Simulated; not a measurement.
The calculation used DFT PBE, scalar-relativistic, plane waves, PAW. Settings: cutoff 420 eV, Γ-centred meshes spaced at most about 0.3 Å⁻¹ (2π included), Gaussian smearing. No spin polarisation.

Energies over the elements count from the elements' standard structures at the same level (O₂ as a molecule), with no fitted energy shifts. The references include grey tin.

All energies are static (0 K, no zero-point motion). Only the structures computed here compete, so a lower one can exist. Kohn–Sham gaps at this level usually fall short of measured ones.

A search for TiSn2O6 gave 4 distinct relaxed structures. Coordination counts O atoms around Sn and Ti (those within 1.25 times the shortest such distance or 1.15 times the sum of covalent radii, 1.27 where that leaves under three). Cells relaxed within their symmetry can be saddle points.

Q: What is the best candidate for TiSn2O6?

A: The one with space group C2 (No. 5), reached from: a relaxed cell, shaken at random and relaxed again. It has a = 14.954 Å, b = 3.157 Å, c = 4.830 Å, β = 93.2°, 12.6 Å³/atom, a gap of 2.19 eV on the mesh. Ti is surrounded by 2 O at 1.86 Å, 2 O at 1.98 Å and 2 O at 2.21 Å; Sn is surrounded by 6 O at 2.08–2.15 Å; around O on its first site lie 1 Ti at 1.86 Å, 1 Sn at 2.10 Å and 1 Ti at 2.21 Å; O on its second site is surrounded by 3 Sn at 2.08–2.15 Å; 1 more site not described. Its energy over the elements is −2.020 eV/atom. It lies below the elements, which doesn't yet make it stable against other compounds or structures. An observed structure of this formula, if there is one, may be missing.

Space group C2 (No. 5). a = 14.954 Å, b = 3.157 Å, c = 4.830 Å, α = 90.00°, β = 93.18°, γ = 90.00°
```tsv
atom	site	symmetry	x	y	z
Ti	2b	2	0.0000	0.0619	0.5000
Sn	4c	1	0.3442	0.9931	0.9779
O	4c	1	0.4403	0.9906	0.6782
O	4c	1	0.2740	0.4924	0.7865
O	4c	1	0.0930	0.9930	0.8044
```

Q: How much higher is the C2/m structure with 12.5 Å³/atom and coordination Ti 6, Sn 6 (reached from: Sn/Ti ordered on a cell of TiO2)?

A: 4 meV/atom. Its gap on the mesh is 1.89 eV.

Q: How much higher is the C2 structure with 19.2 Å³/atom and coordination Ti 4, Sn 4 (reached from: Sn/Ti ordered on a cell of TiO2)?

A: 155 meV/atom. Its gap on the mesh is 2.80 eV.
